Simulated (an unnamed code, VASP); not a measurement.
## Cr in VASP and in the unnamed code

```
Cr
1.0
     2.46630    0.00000    0.00000
    -1.23315    2.13588    0.00000
     0.00000    0.00000    2.30683
Cr
1
Direct
  0.00000 0.00000 0.00000
```

Alike in both runs: functional r2SCAN; k mesh 9 × 9 × 8; occupations gaussian, width 0.1 eV; no spin polarisation.

The unnamed code relaxed the structure, and its values are those at the end. VASP's run is a single point on that final structure, the one shown.

```csv
,VASP,unnamed code
version,VASP 6.6.1,unnamed code
potentials or method,"VASP PAW PBE potentials, release 64 (Cr_pv)","scalar-relativistic, plane waves, PAW"
plane-wave cutoff (eV),520,500
valence electrons in the cell,12,14
```

VASP gave:

```
gap on the k mesh at the Fermi level (eV) : none
pressure (GPa)                            : 0.7
```

**Question.** Which values does the unnamed code return?

**Answer.** gap on the k mesh at the Fermi level (eV): none; pressure (GPa): 0.0.

A gap of «none» marks a metal or a gap that the smearing closes. The two sets of potentials don't hold the same shells in valence.

Caveats: the PAW data sets were made with another functional, which shifts forces and pressure a little (VASP); the run has no spin polarisation. Spin polarisation is off, so any magnetic state and its effect on volume and gap are missing.
